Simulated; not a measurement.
Method: DFT PBE, scalar-relativistic, plane waves, PAW, and for the lanthanide a 4f-in-core norm-conserving potential. All cells share a 690 eV cutoff and Γ-centred k meshes spaced at most about 0.3 Å⁻¹ (about 0.25 or finer for metals, 2π included). No spin polarisation.

Each guess is relaxed in cell and atoms at zero pressure, on a coarse mesh first where it starts far from rest and then on a converged one. The steps can't lower the symmetry of the start, but it can rise. Energies are static (0 K, no zero-point motion).

Two unrelaxed guesses for HoS₄:

A.

Space group P6/mmm (No. 191). a = 4.650 Å, b = 4.650 Å, c = 6.854 Å, α = 90.00°, β = 90.00°, γ = 120.00°
```csv
atom,site,symmetry,x,y,z
Ho,1b,6/mmm,0.0000,0.0000,0.5000
S,2d,-6m2,0.3333,0.6667,0.5000
S,2e,6mm,0.0000,0.0000,0.8184
```

B.

Space group P-3m1 (No. 164). a = 4.257 Å, b = 4.257 Å, c = 7.720 Å, α = 90.00°, β = 90.00°, γ = 120.00°
| atom | site | symmetry | x | y | z |
| --- | --- | --- | --- | --- | --- |
| Ho | 1b | -3m. | 0.0000 | 0.0000 | 0.5000 |
| S | 2c | 3m. | 0.0000 | 0.0000 | 0.8170 |
| S | 2d | 3m. | 0.3333 | 0.6667 | 0.1164 |

Task: Which guess leads to the lower structure, and by how much?

Result: A ends lower, by 180 meV/atom. A: P6/mmm at 25.7 Å³/atom → P6/mmm at 29.5 Å³/atom; B: P-3m1 at 24.2 Å³/atom → P-3m1 at 29.7 Å³/atom. Counting S atoms around Ho (those within 1.25 times the shortest such distance or 1.15 times the sum of covalent radii, 1.27 where that leaves under three; a plus sign parts nearer from farther groups), the end of A has Ho 8 and the end of B has Ho 2+6. The end of A holds S–S pairs (shortest 1.93 Å); in the end of B the shortest S–S distance is 2.62 Å, near bonding range too. End of A. Conventional cell: a = 4.833 Å, c = 7.302 Å. Around Ho lie 8 S at 2.69–2.79 Å; S on a site of symmetry -6m2 has 3 S at 2.79 Å and 3 Ho at 2.79 Å; S on a site of symmetry 6mm is surrounded by 1 S at 1.93 Å and 1 Ho at 2.69 Å. End of B. Conventional cell: a = 4.281 Å, c = 9.348 Å. Ho has 2 S at 2.54 Å and 6 S at 2.98 Å; S on its first site is surrounded by 1 Ho at 2.54 Å and 3 S at 2.62 Å; S on its second site is surrounded by 3 S at 2.62 Å and 3 Ho at 2.98 Å.

Ends held by symmetry can be saddle points. Neither end is the lowest form computed: that has space group P6/mmm (No. 191) and lies 4 meV/atom below the better end. Weakly bound directions are ill-defined at this level, which has no dispersion term (P-3m1), and this can change margins and order among such cells. In P6/mmm, P-3m1 an odd number of valence electrons (the lanthanide is held trivalent, its 4f shell in the core) allows no gap without spin; another valence of the lanthanide, a larger cell or a magnetic state could open one. Some candidate types were left out of the draw beforehand, so a known form may be missing.

The lanthanide is trivalent by construction, without f bands, f moments or other valences.
